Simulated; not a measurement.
# Two states of YbFe2

```xyz
6
Lattice="-0.0354 3.5189 3.3856 3.6788 -0.1270 3.4771 3.5314 3.4630 0.0204" Properties=species:S:1:pos:R:3 pbc="T T T"
Yb    3.6760   -0.1047    3.4728
Yb    1.7847    1.7694    1.7208
Fe    4.4721    4.3055    4.2306
Fe    4.5633    2.5232    2.6584
Fe    2.7201    2.5681    4.2520
Fe    2.6466    4.3675    2.5923
```

Level: PBE, with U = 3.06 eV and J = 0.46 eV on Fe d, U = 7.42 eV and J = 0.69 eV on Yb f (all-electron-ortho-atomic projectors); 420 eV; 5×4×5 (shifted by 0.5, 0, 0.5 steps) mesh; fermi-dirac occupations (width 0.1 eV); the program, fixed geometry.

State A: Fe3 up, Fe4 down, Fe5 up, Fe6 down (collinear spin). State B: Fe3 up, Fe4 up, Fe5 up, Fe6 up (collinear spin).

Question: Compare the two self-consistent states.

Answer: State B is lower by 25.9 meV an atom at zero smearing; in free energy at this smearing B lies -29.0 meV an atom from A.

| state | free energy (meV/atom) | largest moment in a small sphere (μB) | net moment (μB/cell) | gap on mesh (eV) | pressure (GPa) | largest force (eV/Å) |
| --- | --- | --- | --- | --- | --- | --- |
| A | 29.0 | 2.50 | 0.49 | metal | 27.6 | 1.00 |
| B | 0.0 | 2.51 | 9.67 | metal | 25.7 | 0.84 |

Origin: a strained cell with displaced atoms, so it need not be a known compound. Caveats: the k mesh is coarse if the cell is a metal; atoms or cell far from equilibrium.

Cost: of two timed runs behind this (inputs of 6 atoms), the shorter needed 3.6 min of wall time and the longer 4.1 min, on one thread (processor not recorded). The program was a development build.
